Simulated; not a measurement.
# B₂O₃: pressure and energy above lowest point against volume per atom

Results calculated with a development build, not measured. Equation of state of a cubic crystal from periodic Kohn-Sham density functional theory without spin; pressure corrected for the finite basis.

Cell of the first row (space group Pn-3m, No. 224):
```
CELL_PARAMETERS angstrom
4.10330 0.00000 0.00000
0.00000 4.10330 0.00000
0.00000 0.00000 4.10330
ATOMIC_POSITIONS crystal
B 0.25000 0.25000 0.25000
B 0.75000 0.75000 0.25000
B 0.75000 0.25000 0.75000
B 0.25000 0.75000 0.75000
O 0.50000 0.00000 0.00000
O 0.00000 0.50000 0.00000
O 0.00000 0.00000 0.50000
O 0.50000 0.50000 0.00000
O 0.50000 0.00000 0.50000
O 0.00000 0.50000 0.50000
```

Settings of every row: formula B2O3; structure type cubic X2O3; functional PBE; spin treatment none; k mesh 13x13x13; occupation method fermi-dirac; occupation width 0.061225619 eV; wave cutoff 420 eV; datasets soft-1 PAW; density cutoff ratio 4.

Limits: a cubic model structure, not a phase known at ambient conditions; modest k-mesh, values are not fully converged in k.

```
row  volume per atom (Å³)  pressure (GPa)  energy above lowest point (meV/atom)
  1                 6.909          10.312                                  8.87
  2                 7.053               ?                                     ?
  3                 7.197          -0.078                                     0
  4                 7.341          -4.515                                  2.09
  5                 7.484          -8.514                                  7.97
  6                 7.628         -12.114                                 17.27
```

Question: what pressure and energy above lowest point should row 2 give?

Worked fit of pressure. Take u = (V_r/V)^(2/3) − 1 with V_r = 7.341 Å³ an atom, which is twice the finite (Eulerian) strain; such expansions in the strain, on which the Birch-Murnaghan equation of state is built, carry the rest volume and the bulk modulus. The shown rows have u = 0.04126, 0.01329, 0, -0.01278, -0.02524. Least squares give pressure = −4.5234 + 323.092 × u + 883.55 × u² GPa; a straight line predicts inner rows, each left out in turn, worse (root mean square 0.47 against 0.011 GPa). The rows lie off it by 0.000, -0.005, 0.008, -0.006, 0.001 (root mean square 0.005 GPa). The pressure vanishes at u = 0.0135, or V = 7.195 Å³ an atom, and there the bulk modulus at fixed shape and fractions is B = −V dP/dV = (2/3)(1 + u) dP/du = 234 GPa. The withheld row has u = 0.02704, so the fit gives −4.5234 + 323.092 × (0.02704) + 883.55 × (0.02704)² = 4.859 GPa.

The calculation gave 4.847 GPa. The fit lies 0.012 GPa (0.054 % of the column's range) above it; its largest miss of a shown row is 0.008 GPa.

Worked fit of energy above lowest point. Take u = (V_r/V)^(2/3) − 1 with V_r = 7.341 Å³ an atom, which is twice the finite (Eulerian) strain; such expansions in the strain, on which the Birch-Murnaghan equation of state is built, carry the rest volume and the bulk modulus. The shown rows have u = 0.04126, 0.01329, 0, -0.01278, -0.02524. Least squares give energy above lowest point = 2.1 − 310.84 × u + 11509.7 × u² meV/atom; a straight line predicts inner rows, each left out in turn, worse (root mean square 6.2 against 0.018 meV/atom). The rows lie off it by 0.00, 0.00, -0.01, 0.02, -0.01. Its lowest point lies at u = 0.0135, or V = 7.195 Å³ an atom, and the curvature there gives the bulk modulus at fixed shape and fractions, B = (4/9)(1 + u)² E″(u)/V = 234 GPa. The withheld row has u = 0.02704, so the fit gives 2.1 − 310.84 × (0.02704) + 11509.7 × (0.02704)² = 2.11 meV/atom.

The calculation gave 2.1 meV/atom. The fit lies 0.01 meV/atom (0.058 % of the column's range) above it, one unit of the last digit.
